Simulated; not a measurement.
# Y, bcc: geometry optimisation

These are results of an electronic-structure code, DFT, LDA (PW92), plane waves (420 eV) with PAW, scalar-relativistic, not measurements. The PAW files were generated under PBE, with cores re-solved for the functional.

k-point mesh 11×11×11, Fermi-Dirac smearing 0.1 eV, no spin polarisation. Cell and atoms relax.

Starting structure:

```yaml
crystal:
  lattice:
    - [-2.0208580385, 2.0208580385, 2.0208580385]
    - [2.0208580385, -2.0208580385, 2.0208580385]
    - [2.0208580385, 2.0208580385, -2.0208580385]
  atoms:
    - { symbol: "Y", position: [0.0, 0.0, 0.0] }
hamiltonian:
  xc: lda
  pseudopotentials:
    kind: paw
    paw:
      "Y": "pseudopotentials/Y.paw"
basis:
  ecutwfc: 420
  fft_grid_basis: typed
kpoints:
  mp_grid: { grid: [11, 11, 11], shift: [0, 0, 0] }
magnetization:
  spin_polarized: false
scf:
  occupations: { method: fermi_dirac, width: 0.1 }
relax:
  max_steps: 60
  f_tol: 0.01
  cell: {}
output:
  write_density: true
  write_potential: true
  elf: true
  volumetric_format: npy
```

Question: The pressure at the start is -3.5 GPa. By how much does the volume change?

Answer: From 33.01 to 29.99 Å³ per atom, -9.2 %. The final cell has a = 3.914 Å.

Question: How much energy does the relaxation gain?

Answer: 35.5 meV per atom.

Path of the relaxation (the plane waves are chosen anew near the end, which can shift the energy a little):

```json
{"step": "0", "E − E(final) (meV/atom)": "35.54", "V (Å³/atom)": "33.012", "P (GPa)": "-3.54", "max force (eV/Å)": "0.000"}
{"step": "1", "E − E(final) (meV/atom)": "0.65", "V (Å³/atom)": "30.391", "P (GPa)": "-0.55", "max force (eV/Å)": "0.000"}
{"step": "2", "E − E(final) (meV/atom)": "-0.05", "V (Å³/atom)": "29.951", "P (GPa)": "0.05", "max force (eV/Å)": "0.000"}
{"step": "3", "E − E(final) (meV/atom)": "-0.06", "V (Å³/atom)": "29.989", "P (GPa)": "0.00", "max force (eV/Å)": "0.000"}
{"step": "4", "E − E(final) (meV/atom)": "0.00", "V (Å³/atom)": "29.989", "P (GPa)": "0.00", "max force (eV/Å)": "0.000"}
```

The run behind this took 1.4 s of wall time on 2 threads of Intel Xeon 6975P-C (Granite Rapids). The host was shared, so the time is rough. The program was a development build.
